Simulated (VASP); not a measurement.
# VN in VASP: relaxation of the atoms with PBE

Aim: the relaxation of the atoms of VN with PBE.

All numbers are computed with VASP 6.6.1; they aren't measurements. Logs are shortened: lines on timing, memory, paths and dates and some standing lists are left out, and cuts for length are marked.

**1. The slab as given**

The cell holds a slab with vacuum, 4 atoms: a = 2.912 Å, b = 2.912 Å, c = 16.059 Å, α = 90.00°, β = 90.00°, γ = 90.00°.

The cell was built by a generator and needn't be a form met in nature.

**2. Relaxation of the atoms, PBE**

The input, INCAR:

```
SYSTEM = VN
PREC = Accurate
ENCUT = 520
EDIFF = 1E-7
ISMEAR = 1
SIGMA = 0.1
LREAL = .FALSE.
LASPH = .TRUE.
NELM = 120
ALGO = Normal
ISIF = 2
LWAVE = .FALSE.
LCHARG = .FALSE.
LDIPOL = .TRUE.
IDIPOL = 3
DIPOL = 0.5 0.5 0.500
GGA = PE
IBRION = 2
NSW = 90
EDIFFG = -0.01
KPAR = 2
```

The input, KPOINTS:

```
Automatic mesh
0
G
  13 13 1
  0 0 0
```

The input, POSCAR:

```
VN
1.0
    2.9124880100      0.0000000000      0.0000000000
    0.0000000000      2.9124880100      0.0000000000
    0.0000000000      0.0000000000     16.0594400000
V N
2 2
Direct
    0.0000000000      0.0000000000      0.4358807000
    0.5000000000      0.5000000000      0.5641193000
    0.5000000000      0.5000000000      0.4358807000
    0.0000000000      0.0000000000      0.5641193000
```

Potentials or basis: VASP PAW PBE potentials, release 64 (V_sv, N).

Launch:

```console
> cat potpaw_PBE.64/V_sv/POTCAR potpaw_PBE.64/N/POTCAR > POTCAR
> mpirun -np 2 vasp_std > vasp.out
```

OUTCAR:

```text
SYSTEM = VN
   PREC = Accurate
   ENCUT = 520
   EDIFF = 1E-7
   ISMEAR = 1
   LREAL = .FALSE.
   LASPH = .TRUE.
   NELM = 120
   ISIF = 2
   GGA = PE
   IBRION = 2
   NSW = 90
   EDIFFG = -0.01

 ion  position               nearest neighbor table
   1  0.000  0.000  0.436-   3 2.06   3 2.06   3 2.06   3 2.06   4 2.06   2 2.91   2 2.91   2 2.91
                             2 2.91
   2  0.500  0.500  0.564-   4 2.06   4 2.06   4 2.06   4 2.06   3 2.06   1 2.91   1 2.91   1 2.91
                             1 2.91
   3  0.500  0.500  0.436-   1 2.06   1 2.06   1 2.06   1 2.06   2 2.06
   4  0.000  0.000  0.564-   2 2.06   2 2.06   2 2.06   2 2.06   1 2.06

  LATTYP: Found a simple tetragonal cell.
 ALAT       =     2.9124880100
 C/A-ratio  =     5.5139935151

  Lattice vectors:

 A1 = (   2.9124880100,   0.0000000000,   0.0000000000)
 A2 = (   0.0000000000,   2.9124880100,   0.0000000000)
 A3 = (   0.0000000000,   0.0000000000,  16.0594400000)

Analysis of symmetry for initial positions (statically):
=====================================================================
 Subroutine PRICEL returns:
 Original cell was already a primitive cell.

 Routine SETGRP: Setting up the symmetry group for a
 simple tetragonal supercell.

 Subroutine GETGRP returns: Found 16 space group operations
 (whereof  8 operations were pure point group operations)
 out of a pool of 16 trial point group operations.

The static configuration has the point symmetry C_4v.
 The point group associated with its full space group is D_4h.

Analysis of symmetry for dynamics (positions and initial velocities):
=====================================================================
 Subroutine PRICEL returns:
 Original cell was already a primitive cell.

 Routine SETGRP: Setting up the symmetry group for a
 simple tetragonal supercell.

 Subroutine GETGRP returns: Found 16 space group operations
 (whereof  8 operations were pure point group operations)
 out of a pool of 16 trial point group operations.

The dynamic configuration has the point symmetry C_4v.
 The point group associated with its full space group is D_4h.

 Subroutine INISYM returns: Found 16 space group operations
 (whereof  8 operations are pure point group operations),
 and found     1 'primitive' translations

----------------------------------------------------------------------------------------

                                     Primitive cell

  volume of cell :     136.2256

  direct lattice vectors                    reciprocal lattice vectors
     2.912488010  0.000000000  0.000000000     0.343349053  0.000000000  0.000000000
     0.000000000  2.912488010  0.000000000     0.000000000  0.343349053  0.000000000
     0.000000000  0.000000000 16.059440000     0.000000000  0.000000000  0.062268672

  length of vectors
     2.912488010  2.912488010 16.059440000     0.343349053  0.343349053  0.062268672

  position of ions in fractional coordinates (direct lattice)
     0.000000000  0.000000000  0.435880700
     0.500000000  0.500000000  0.564119300
     0.500000000  0.500000000  0.435880700
     0.000000000  0.000000000  0.564119300

  ion indices of the primitive-cell ions
   primitive index   ion index
                 1           1
                 2           2
                 3           3
                 4           4

----------------------------------------------------------------------------------------

 KPOINTS: Automatic mesh

Automatic generation of k-mesh.
 Grid dimensions read from file:
 generate k-points for:   13   13    1

 Generating k-lattice:

  Cartesian coordinates                     Fractional coordinates (reciprocal lattice)
     0.026411466  0.000000000  0.000000000     0.076923077  0.000000000  0.000000000
     0.000000000  0.026411466  0.000000000     0.000000000  0.076923077  0.000000000
     0.000000000  0.000000000  0.062268672     0.000000000  0.000000000  1.000000000

  Length of vectors
     0.026411466  0.026411466  0.062268672

  Shift w.r.t. Gamma in fractional coordinates (k-lattice)
     0.000000000  0.000000000  0.000000000

 Subroutine IBZKPT returns following result:
 ===========================================

 Found     28 irreducible k-points:

 Following reciprocal coordinates:
            Coordinates               Weight
  0.000000  0.000000  0.000000      1.000000
  0.076923  0.000000  0.000000      4.000000
  0.153846  0.000000  0.000000      4.000000
  0.230769  0.000000  0.000000      4.000000
  0.307692  0.000000  0.000000      4.000000
  0.384615  0.000000  0.000000      4.000000
[... 16 lines left out ...]
  0.307692  0.307692  0.000000      4.000000
  0.384615  0.307692  0.000000      8.000000
 [... further k-points ...]
   k-points           NKPTS =     28   k-points in BZ     NKDIM =     28   number of bands    NBANDS=     22
   number of dos      NEDOS =    301   number of ions     NIONS =      4
   total plane-waves  NPLWV =  69120
   dimension x,y,z NGX =    24 NGY =   24 NGZ =  120
   dimension x,y,z NGXF=    48 NGYF=   48 NGZF=  240
   ions per type =               2   2
   NGX,Y,Z   is equivalent  to a cutoff of  13.70, 13.70, 12.42 a.u.
   NGXF,Y,Z  is equivalent  to a cutoff of  27.40, 27.40, 24.84 a.u.
 SYSTEM =  VN
   PREC   = accura    normal or accurate (medium, high low for compatibility)
   ISTART =      0    job   : 0-new  1-cont  2-samecut
   ICHARG =      2    charge: 1-file 2-atom 10-const
   ISPIN  =      1    spin polarized calculation?
   LNONCOLLINEAR =      F non collinear calculations
   LSORBIT =      F    spin-orbit coupling
   LASPH  =      T    aspherical Exc in radial PAW
   ENCUT  =  520.0 eV  38.22 Ry    6.18 a.u.   5.42  5.42 29.86*2*pi/ulx,y,z
   NELM   =    120;   NELMIN=  2; NELMDL= -5     # of ELM steps
   EDIFF  = 0.1E-06   stopping-criterion for ELM
   LREAL  =      F    real-space projection
   EDIFFG = -.1E-01   stopping-criterion for IOM
   NSW    =     90    number of steps for IOM
   IBRION =      2    ionic relax: 0-MD 1-quasi-New 2-CG
   NFREE  =      1    steps in history (QN), initial steepest desc. (CG)
   ISIF   =      2    stress and relaxation
   ISYM   =      2    0-nonsym 1-usesym 2-fastsym
   POTIM  = 0.5000    time-step for ionic-motion
   TEBEG  =    0.0;   TEEND  =   0.0 temperature during run
   PSTRESS=    0.0 pullay stress
   NELECT =      36.0000    total number of electrons
   NUPDOWN=      -1.0000    fix difference up-down
   EMIN   =  10.00;   EMAX   =-10.00  energy-range for DOS
   EFERMI =   0.00;   METHOD = LEGACY
   ISMEAR =     1;   SIGMA  =   0.10  broadening in eV -4-tet -1-fermi 0-gaus
   EFERMI_NEDOS =   21; number of points for ismear=-14 and -15
   IALGO  =     38    algorithm
   IMIX   =      4    mixing-type and parameters
     AMIX     =   0.40;   BMIX     =  1.00
     AMIX_MAG =   1.60;   BMIX_MAG =  1.00
  volume/ion in A,a.u.               =      34.06       229.82
  Fermi-wavevector in a.u.,A,eV,Ry     =   1.050565  1.985279 15.016560  1.103686
  Thomas-Fermi vector in A             =   2.185573
   LORBIT       =      0    0 simple, 1 ext, 2 COOP (PROOUT), +10 PAW based schemes
   GGA     = PE    functional components
   LHFCALC =     F    Hartree Fock is set to
   AEXX    =    0.0000 exact exchange contribution
   IVDW    =     0    specifies the selected vdW correction
   LEPSILON=     F    determine dielectric tensor
   LRPA    =     F    only Hartree local field effects (RPA)
 conjugate gradient relaxation of ions
 non-spin polarized calculation
 Methfessel and Paxton  Order N= 1 SIGMA  =   0.10
  energy-cutoff  :      520.00
  volume of cell :      136.23
 maximum number of plane-waves:      3723
 NGX is ok and might be reduce to    24
   NGX = 11   NGY = 11   NGZ = 59

--------------------------------------- Ionic step        1  -------------------------------------------

 number of electron      36.0000011 magnetization

 Free energy of the ion-electron system (eV)
  ---------------------------------------------------
  ext. energy  EPLUGINS =         0.00000000
  ---------------------------------------------------
  free energy    TOTEN  =       -37.36713040 eV

  energy without entropy =      -37.36583101  energy(sigma->0) =      -37.36669727

------------------------ aborting loop because EDIFF is reached ----------------------------------------

  FORCE on cell =-STRESS in cart. coord.  units (eV):
  Direction    XX          YY          ZZ          XY          YZ          ZX
  --------------------------------------------------------------------------------------
  -------------------------------------------------------------------------------------
  Total       -6.2375498     -6.2375498     -3.6056094      0.0000000     -0.0000000      0.0000000
  in kB      -73.3611137    -73.3611137    -42.4063183      0.0000000     -0.0000000      0.0000000
  external PRESSURE =     -63.0428486 kB  Pullay stress =       0.0000000 kB
[... 247 lines left out ...]
  FREE ENERGIE OF THE ION-ELECTRON SYSTEM (eV)
  ---------------------------------------------------
  free  energy   TOTEN  =       -37.8185637878 eV

  energy  without entropy=      -37.8186306783  energy(sigma->0) =      -37.81858608

 dipolmoment           0.000000      0.000000     -0.000000 electrons x Angstroem

--------------------------------------- Ionic step        8  -------------------------------------------

 number of electron      36.0000007 magnetization

 dipolmoment           0.000000      0.000000      0.000000 electrons x Angstroem

 Free energy of the ion-electron system (eV)
  ---------------------------------------------------
  ext. energy  EPLUGINS =         0.00000000
  ---------------------------------------------------
  free energy    TOTEN  =       -37.81860945 eV

  energy without entropy =      -37.81851236  energy(sigma->0) =      -37.81857708

 E-fermi :   0.3742     XC(G=0):  -4.5785

 val. band max:        0.3532460261   @ k =   0.3077   0.0769   0.0000
 cond. band min:       0.3839099853   @ k =   0.4615   0.0769   0.0000
 fundamental gap:      0.0306639592
 Fermi energy:         0.3742430181

 k-point     1 :       0.0000    0.0000    0.0000
  band No.  band energies     occupation
      1     -64.7425      2.00000
      2     -64.6319      2.00000
      3     -38.6157      2.00000
      4     -38.5859      2.00000
      5     -38.5859      2.00000
      6     -38.4019      2.00000
[... 574 lines left out ...]
      6     -38.5276      2.00000
[... 14 lines left out ...]
     21       1.6374     -0.00000
     22       2.1068     -0.00000

 [... further k-points ...]

------------------------ aborting loop because EDIFF is reached ----------------------------------------

 vacuum level on the upper side and lower side of the slab       (xc-potential included)        -0.174        -0.174

  FORCE on cell =-STRESS in cart. coord.  units (eV):
  Direction    XX          YY          ZZ          XY          YZ          ZX
  --------------------------------------------------------------------------------------
  -------------------------------------------------------------------------------------
  Total       -6.0349351     -6.0349351     -0.0755271      0.0000000      0.0000000      0.0000000
  in kB      -70.9781204    -70.9781204     -0.8882898      0.0000000      0.0000000      0.0000000
  external PRESSURE =     -47.6148435 kB  Pullay stress =       0.0000000 kB

 VOLUME and BASIS-vectors are now :
 -----------------------------------------------------------------------------
  energy-cutoff  :      520.00
  volume of cell :      136.23
      direct lattice vectors                 reciprocal lattice vectors
     2.912488010  0.000000000  0.000000000     0.343349053  0.000000000  0.000000000
     0.000000000  2.912488010  0.000000000     0.000000000  0.343349053  0.000000000
     0.000000000  0.000000000 16.059440000     0.000000000  0.000000000  0.062268672
[... 10 lines left out ...]
  FREE ENERGIE OF THE ION-ELECTRON SYSTEM (eV)
  ---------------------------------------------------
  free  energy   TOTEN  =       -37.8186094453 eV

  energy  without entropy=      -37.8185123599  energy(sigma->0) =      -37.81857708

 reached required accuracy - stopping structural energy minimisation

 vacuum level on the upper side and lower side of the slab         3.727         3.727
```

Run time: 6.4 min. Hardware: 2 MPI ranks of AMD EPYC 7R43 (Zen 3), shared host; peak memory 0.25 GiB.

What came out:

```
Free energy                  : -37.8186 eV
Energy gained by relaxing    : 112.9 meV/atom
Ionic steps                  : 8
Largest force after relaxing : 0.010 eV/Å
```

Forces on the atoms (eV/Å):
```
V    0.000  0.000  0.010
V    0.000  0.000 -0.010
N    0.000  0.000  0.008
N    0.000  0.000 -0.008
```

Step by step:
```tsv
step	energy change (eV)	largest force (eV/Å)	pressure (GPa)
1	0.0000	2.2976	-6.30
2	-0.3908	0.6486	-4.39
3	-0.4197	0.6642	-3.65
4	-0.4198	0.6696	-3.58
5	-0.4498	0.1512	-4.46
6	-0.4514	0.0339	-4.70
7	-0.4514	0.0323	-4.72
8	-0.4515	0.0096	-4.76
```

Final structure:
```
V N
1.0
     2.91249    0.00000    0.00000
     0.00000    2.91249    0.00000
     0.00000    0.00000   16.05944
V N
2 2
Cartesian
  2.9125 0.0000 7.1469
  1.4562 1.4562 8.9125
  1.4562 1.4562 6.9157
  0.0000 0.0000 9.1438
```

Levels at points of the mesh, in eV from the Fermi level:
| k point | band 14 | band 15 | band 16 | band 17 | band 18 | band 19 | band 20 | band 21 | band 22 |
| --- | --- | --- | --- | --- | --- | --- | --- | --- | --- |
| (0.00, 0.00, 0.00) | -2.54 | -2.54 | -2.53 | -2.53 | -1.39 | -0.47 | -0.47 | -0.18 | -0.13 |

Caveat: the bands computed are all filled at some k points, so no gap is given; the run has no spin polarisation.
